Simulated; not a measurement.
# Li2HfF6: single run

Launch command:

```bash
dft run input.yaml --threads 1 --pin off --max-ram 2560MiB --backend cpu --events-out ev --progress --plain --runs-dir out
```

input.yaml:

```yaml
crystal:
  lattice:
    - [2.5210004, 4.24145314, 0.01966831]
    - [-2.47572392, 4.21531226, 0.0599589]
    - [-0.0376181, 0.0429246, 4.42942031]
  atoms:
    - { symbol: Hf, position: [0.986927, 0.01417, 0.014461] }
    - { symbol: Li, position: [0.340252, 0.328028, 0.507376] }
    - { symbol: Li, position: [0.670142, 0.668184, 0.497841] }
    - { symbol: F, position: [0.022471, 0.314344, 0.240384] }
    - { symbol: F, position: [0.667302, 0.001441, 0.238969] }
    - { symbol: F, position: [0.343916, 0.667517, 0.253011] }
    - { symbol: F, position: [0.681192, 0.332868, 0.719002] }
    - { symbol: F, position: [0.304728, 0.99447, 0.734108] }
    - { symbol: F, position: [0.013688, 0.684524, 0.736049] }
kpoints:
  mp_grid: { grid: [4, 4, 4], shift: [0.0, 0.0, 0.5] }
magnetization:
  spin_polarized: false
scf:
  occupations: { method: tetrahedron }
hamiltonian:
  pseudopotentials: { kind: paw }
  xc: pbesol
basis:
  ecutwfc: "40.4 Ry"
output:
  forces: true
  stress: true
  eigenvalues: true
```

Origin of the cell: a known structure type with other elements, at an estimated volume, so it need not be a known compound.

Output (shortened):

```
SCF iter   1: F=—  HF=-20820.399417 eV  Δρ=1.58e-2  dr2=1.58e-1
SCF iter   2: F=—  HF=-20820.354897 eV  Δρ=2.63e-3  dr2=1.79e-3  defer=147
SCF iter   3: F=—  HF=-20820.354595 eV  Δρ=1.08e-3  dr2=5.63e-4  defer=147
SCF iter   4: F=—  HF=-20820.354690 eV  Δρ=4.90e-4  dr2=1.34e-4  defer=147
SCF iter   5: F=—  HF=-20820.354661 eV  Δρ=1.27e-4  dr2=1.21e-5  defer=147
SCF iter   6: F=—  HF=-20820.354660 eV  Δρ=3.62e-5  dr2=8.19e-7  defer=147
SCF iter   7: F=—  HF=-20820.354661 eV  Δρ=1.64e-5  dr2=1.61e-7
SCF iter   8: F=-20820.354661 eV  HF=-20820.354661 eV  Δρ=3.02e-6  dr2=1.06e-8
SCF 1 converged in 8 iterations: F = -20820.354661 eV  dr2 = 1.06e-8
SCF converged after 8 iterations
Stability not checked: this state was not tested for a lower state beside it, because cold or Methfessel-Paxton smearing, or corrected tetrahedra, fill the levels in a way that the test cannot read (fill_not_monotonic; […]
Free energy (F): -20820.354661 eV
Harris-Foulkes:  -20820.354661 eV  (|F-HF|=2.47e-10)
Internal energy: -20820.354661 eV  (E = F + TS)
E sigma→0 (E₀):  -20820.354661 eV
Fermi energy:    3.909840 eV
--- Per-component energies (eV) ---
  E_band       = -567.365764
  E_kinetic    = 1707.763220
  E_local      = -10695.893477  (includes V_loc(G=0)·N_el)
  E_nonlocal   = -856.495126
  E_hartree    = 4591.299993
  E_xc         = -791.705103
  E_vxc        = -903.274278  (∫ρ·V_xc dr)
  E_paw        = -8011.579475  (= ΣΔE_a)
  E_vpaw       = 997.927474  (= ΣTr[D̂ρ^β])
  E_aug_tail   = 0.002480  (compensation charges beyond the density's cutoff)
  E_ewald      = -6765.252920
  E_core_change = 1.505747  (= ΣΔE_core)
  E_smearing   = -0.000000  (= −TS)
  Σ components = -20820.354661   (vs F -20820.354661, Δ=0.00e0)
--- Forces (eV/Å), atoms counted from 1 ---
  atom   1  Hf     1.931632    -0.288593    -1.956505
  atom   2  Li    -0.198051     0.086980     0.070520
  atom   3  Li    -0.123684    -0.004372     0.109067
  atom   4  F     -1.183262     1.974761     1.379205
  atom   5  F     -0.972161    -1.861893     1.369953
  atom   6  F     -0.165106    -0.184201    -0.243474
  atom   7  F      0.030044    -0.203504     0.271214
  atom   8  F      0.569978     1.391106    -0.701455
  atom   9  F      0.110601    -0.910296    -0.298491
  max |Σ_I F_I| component: 3.44e-5 eV/Å
--- Stress (GPa, compression-positive) ---
        4.834135       0.396360      -4.476634
        0.396359      15.604962      -1.514155
       -4.476637      -1.514153      11.407955
  P = ⅓ Tr σ = 10.6157 GPa (106.157 kbar)
```

Caveats: forces and stress under tetrahedra may miss the slope of the energy; no spin-orbit coupling, though heavy elements are present.

The run took 19 s on 1 thread of Arm Neoverse V2, on a shared host, peak memory 0.43 GiB, from the program's own first density.
